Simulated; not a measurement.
# Two self-consistent states of CoO, rocksalt type

Aim: solve CoO, rocksalt type (a borrowed structure type, volume estimated) from each of its saved states, at one geometry and mesh, and see which is lowest and how they differ.

All numbers below are computed with an electronic-structure code (DFT, PBE, plane waves, PAW).

### 1 The structure

The structure is cubic, space group Fm-3m (No. 225). The conventional cell has a = 4.375 Å, b = 4.375 Å, c = 4.375 Å, α = 90.00°, β = 90.00°, γ = 90.00°. Co (site symmetry m-3m) has 6 O at 2.19 Å as nearest neighbours. Around O (site symmetry m-3m) lie 6 Co at 2.19 Å.

In its conventional cell, by symmetry (the run takes the cell typed in the input):

```cif
data_structure
_symmetry_space_group_name_H-M 'Fm-3m'
_symmetry_Int_Tables_number 225
_cell_length_a 4.3753
_cell_length_b 4.3753
_cell_length_c 4.3753
_cell_angle_alpha 90.000
_cell_angle_beta 90.000
_cell_angle_gamma 90.000
_cell_volume 83.76
loop_
_atom_site_label
_atom_site_type_symbol
_atom_site_symmetry_multiplicity
_atom_site_Wyckoff_symbol
_atom_site_fract_x
_atom_site_fract_y
_atom_site_fract_z
_atom_site_occupancy
Co1 Co 4 a 0.00000 0.00000 0.00000 1
O1 O 4 b 0.50000 0.00000 0.00000 1
```

The states: A, no atom with a moment over 0.3 μB (no spin polarisation); B, Co1 up, Co2 down (collinear spin). Each run reads its own saved solution as saved_state.

### 2 Run from state A

input.yaml

```yaml
crystal:
  lattice:
    - [4.37532603, 2.18766302, 2.18766302]
    - [2.18766302, 4.37532603, 2.18766302]
    - [2.18766302, 2.18766302, 4.37532603]
  atoms:
    - { symbol: Co, position: [0.0, 0.0, 0.0] }
    - { symbol: Co, position: [0.5, 0.5, 0.5] }
    - { symbol: O, position: [0.25, 0.25, 0.25] }
    - { symbol: O, position: [0.75, 0.75, 0.75] }
kpoints:
  mp_grid: { grid: [7, 7, 7], shift: [0.0, 0.0, 0.0] }
magnetization:
  spin_polarized: false
scf:
  occupations: { method: fermi_dirac }
  lower_state_search: "off"
  max_iter: 200
hamiltonian:
  pseudopotentials: { kind: paw }
  xc: pbe
basis:
  ecutwfc: 420
  fft_grid_basis: typed
output:
  forces: true
  stress: true
  eigenvalues: true
  bader: true
  populations: true
  elf: true
  write_potential: true
  volumetric_format: npy
  dos:
    e_range: [-12, 8]
    de: 0.05
    projected: { site_lists: { Co: [Co], O: [O] } }
checkpoint:
  read: saved_state
```

Log:

```text
Warning: checkpoint.read: basis.xc_grid differs: saved 1, current 2 (points along each axis for each point of the dense box; where the key is left out runs that use forces, runs that use the stress, dielectric runs by a finite field, finite-displacement phonons, runs of phonons.displacement_patterns under a GGA or a meta-GGA, phonons by method: dfpt, dielectric runs by the response, runs on support functions, runs on PAW files under a meta-GGA or a hybrid on one, runs at kind: all_electron or under a hybrid on a GGA, runs under a text's formulas of a gradient, and runs on PAW files that evaluate rPW86 or Becke's exchange or LYP's correlation can take a finer level, which can go by the root key accuracy; a number is taken as typed: the saved number, typed, holds this deck to the state's level, where the deck is accepted there); the SCF iterates at this deck's level from the saved density; a trajectory continued from that state goes on on another energy surface; basis.xc_grid: 1, typed and accepted, keeps it on the saved one
Warning: RAYON_NUM_THREADS=1 ignored (pool sized by the plan → 1); use --threads N
Engine: dft, x86_64-unknown-linux-gnu
Pseudopotentials: kind: paw
Pseudopotential: Co, paw, valence charge 17, recommended cutoff 420 eV (normal), Co.paw
Pseudopotential: O, paw, valence charge 6, recommended cutoff 420 eV (normal), O.paw
Functional definition: PBE
  parameter kappa = 0.804
  parameter beta = 0.06672455060314922
  exchange = pbe_x(kappa = kappa, mu = beta*pi^2/3)
  correlation = pbe_c(beta = beta)
Crystal: 4 atoms, lattice volume = 41.879 Å³
Basis set: ecut = 420 eV, 821 PW (Γ), exchange–correlation on 72×72×72 points (8 copies of the dense FFT grid, shifted against one another)
Bands: 28, of which v1, the nominal top of the filled ones, is band 23 counted from 1 (22 counted from 0)
Symmetry: 24 space group operations
Space group: Fm-3m (ITA 225), of the structure as read, at distance tolerance 3.5e-5 Å
k-points: 44 of 343
Non-local potential: Co, projectors of the file, l = 0: 3, l = 1: 2, l = 2: 3, l = 3: 1
Non-local potential: O, projectors of the file, l = 0: 2, l = 1: 2, l = 2: 1
PAW form: soft (Blöchl's): semilocal exchange-correlation on the pseudo side does not see the compensation charge
PAW one-centre angular grid: Co, 590 points (default); XC on 64 Gauss nodes
PAW one-centre angular grid: O, 110 points (default); XC on 64 Gauss nodes
Initial density: read from a saved state, or passed on in memory by an earlier SCF of this step, an earlier step, the calling program or the single point that the run made first
Initial wavefunctions: pseudopotential atomic-orbital guess
Functional: x = pbe(κ = 0.804, μ = 0.2195149727645171), c = pbe(β = 0.06672455060314922)
iter 1 solved again at ethr=1.13e-6 eV; its pass at ethr=3.10e-3 eV (dr2=5.22e-4 eV) is discarded
SCF iter   1: F=—  HF=-11382.878224 eV  |F-HF|=—  |Δ(HF+E_count)|=         —  Δρ=1.48e-3  dr2=6.13e-4  ethr=1.13e-6  ⟨swp⟩=3.1  Hψ=7169  notcnv=0
preconditioner: auto → Kerker (q_TF=auto, 2.771 Å⁻¹)  [metal: Δε(μ)=0.007 eV  Ē_g=7.636 eV  σ=0.100 eV  W_gap=0.02  n_scr=16 (ndim 8)  ℏωp=31.4 eV  f_vac=0.000  D(μ)=8.50/eV (n_scr^D=140)]
SCF iter   2: F=—  HF=-11382.878767 eV  |F-HF|=—  |Δ(HF+E_count)|=   5.43e-4  Δρ=7.90e-4  dr2=1.84e-4  ethr=1.13e-6  ⟨swp⟩=1.2  Hψ=1240  notcnv=0
SCF iter   3: F=—  HF=-11382.879002 eV  |F-HF|=—  |Δ(HF+E_count)|=   2.36e-4  Δρ=4.07e-4  dr2=1.96e-5  ethr=4.01e-7  ⟨swp⟩=2.1  Hψ=1618  notcnv=0
SCF iter   4: F=—  HF=-11382.878947 eV  |F-HF|=—  |Δ(HF+E_count)|=   5.59e-5  Δρ=1.22e-4  dr2=2.86e-6  ethr=4.26e-8  ⟨swp⟩=2.2  Hψ=1897  notcnv=0
SCF iter   5: F=—  HF=-11382.878948 eV  |F-HF|=—  |Δ(HF+E_count)|=   1.79e-6  Δρ=4.17e-5  dr2=3.20e-7  ethr=6.22e-9  ⟨swp⟩=2.0  Hψ=1793  notcnv=0
SCF iter   6: F=-11382.878949 eV  HF=-11382.878949 eV  |F-HF|=4.08e-8  |Δ(HF+E_count)|=   2.64e-7  Δρ=1.40e-5  dr2=6.08e-8  ethr=2.17e-10  ⟨swp⟩=8.5  Hψ=8167  notcnv=0
SCF 1 converged in 6 iterations: F = -11382.878949 eV  dr2 = 6.08e-8
SCF converged after 6 iterations
Free energy (F): -11382.878949 eV
Harris-Foulkes:  -11382.878949 eV  (|F-HF|=4.08e-8)
Internal energy: -11382.581582 eV  (E = F + TS)
E sigma→0 (E₀):  -11382.730266 eV
Entropy (-TS):   -0.297366 eV (-74.342 meV/atom)
Fermi energy:    12.133248 eV
--- Per-component energies (eV) ---
  E_band       = -658.331929
  E_kinetic    = 1231.755011
  E_local      = -7123.927574  (includes V_loc(G=0)·N_el)
  E_nonlocal   = 1029.250836
  E_hartree    = 2924.797386
  E_xc         = -454.970496
  E_vxc        = -584.476563  (∫ρ·V_xc dr)
  E_paw        = -3353.854890  (= ΣΔE_a)
  E_vpaw       = -1060.552393  (= ΣTr[D̂ρ^β])
  E_aug_tail   = 0.004577  (compensation charges beyond the density's cutoff)
  E_ewald      = -5635.636433
  E_smearing   = -0.297366  (= −TS)
  E_closure    = 0.000000  (closes the sum)
  Σ components = -11382.878949   (vs F -11382.878949, Δ=0.00e0)
--- Forces (eV/Å), atoms counted from 1 ---
  atom   1  Co    -0.00000000     0.00000000    -0.00000000
  atom   2  Co    -0.00000000     0.00000000    -0.00000000
  atom   3  O      0.00000000     0.00000000    -0.00000000
  atom   4  O      0.00000000     0.00000000     0.00000000
  max |Σ_I F_I| component: 7.57e-29 eV/Å
--- Stress (GPa, compression-positive) ---
      -26.568458       0.000946       0.000946
        0.000946     -26.568458       0.000946
        0.000946       0.000946     -26.568458
  P = ⅓ Tr σ = -26.5685 GPa (-265.685 kbar)
--- Band table (eV; the first three rows and the last of 44) ---
  k-point 0: bands = ["-82.3752", "-82.3728", "-45.7145", "-45.6895", "-45.6895", "-45.6855", "-45.6855", "-45.6855", "-7.5353", "-6.5428", "4.8747", "7.3000", "7.3000", "9.1146", "9.1146", "9.1163", "10.9197", "10.9197", "10.9198", "11.2452", "11.2452", "11.6799", "11.6799", "11.9277", "13.0368", "13.5245", "13.5245", "17.2901"]
  k-point 1: bands = ["-82.3747", "-82.3726", "-45.7125", "-45.6934", "-45.6903", "-45.6898", "-45.6867", "-45.6863", "-7.3811", "-6.5182", "5.1753", "7.1476", "7.3368", "7.9051", "8.6918", "8.7506", "10.8888", "11.1641", "11.2059", "11.4880", "11.5817", "11.6673", "11.8502", "11.8711", "12.9289", "13.4092", "14.2120", "18.3121"]
  k-point 2: bands = ["-82.3737", "-82.3722", "-45.7072", "-45.7020", "-45.6997", "-45.6921", "-45.6896", "-45.6891", "-7.0080", "-6.4640", "5.8729", "6.4377", "6.6792", "7.4198", "7.9743", "8.1746", "10.8467", "11.3808", "11.4897", "11.6366", "11.6880", "11.8703", "12.0135", "12.1855", "12.4979", "13.1280", "16.3325", "20.1530"]
  k-point 43: bands = ["-82.3737", "-82.3736", "-45.7016", "-45.6997", "-45.6916", "-45.6896", "-45.6891", "-45.6874", "-7.0080", "-6.9368", "6.2551", "6.4386", "7.7016", "7.8903", "7.9734", "8.1746", "10.8467", "11.2583", "11.4253", "11.4896", "11.6351", "11.6366", "11.9518", "12.0136", "12.4976", "13.1511", "16.3327", "16.4774"]
--- Löwdin populations: 4 sites ---
  site symbol       q [e]
     0     Co     16.0960
     1     Co     16.0960
     2      O      6.8053
     3      O      6.8053
  spilling = 0.004291 (of n_electrons = 46.000000)
--- Bader charges: 4 sites ---
  site symbol  charge [e]  shift [e]
     0     Co      1.0834     0.0049
     1     Co      1.0834     0.0049
     2      O     -1.0834     0.0049
     3      O     -1.0834     0.0049
  estimated error of the sums over rays = 3.2e-4 e
```

Run time: 23 s. Hardware: 1 thread of an x86-64 CPU, shared host; peak memory 0.43 GiB.

### 3 What state A looks like

States per cell by energy window, from dos.tsv and pdos.tsv (tetrahedra; eV from the Fermi level):

```csv
from,to,total,Co d,O p
-8.0,-7.0,0.05,0.01,0.04
-7.0,-6.0,2.83,0.30,2.08
-6.0,-5.0,2.26,0.33,1.76
-5.0,-4.0,6.04,1.31,4.61
-4.0,-3.0,0.82,0.13,0.68
-3.0,-2.0,0.00,0.00,0.00
-2.0,-1.0,1.84,1.72,0.09
-1.0,0.0,12.29,11.56,0.59
0.0,1.0,4.55,3.51,0.85
1.0,2.0,1.35,0.92,0.40
2.0,3.0,0.12,0.00,0.02
```

By element, from the tables in the log (a charge is positive for electrons lost): Löwdin charges also hold the electrons that the projection spills.

```csv
element,atoms,Bader charge (e),Bader volume (Å³),Löwdin charge (e)
Co,2,+1.08,10.1,+0.90
O,2,-1.08,10.9,-0.80
```

The Löwdin projection spills 0.4 % of the electrons and depends on the orbitals chosen; where it disagrees with Bader's partition, neither is an observable.

(Continued in part 2 of 2.)
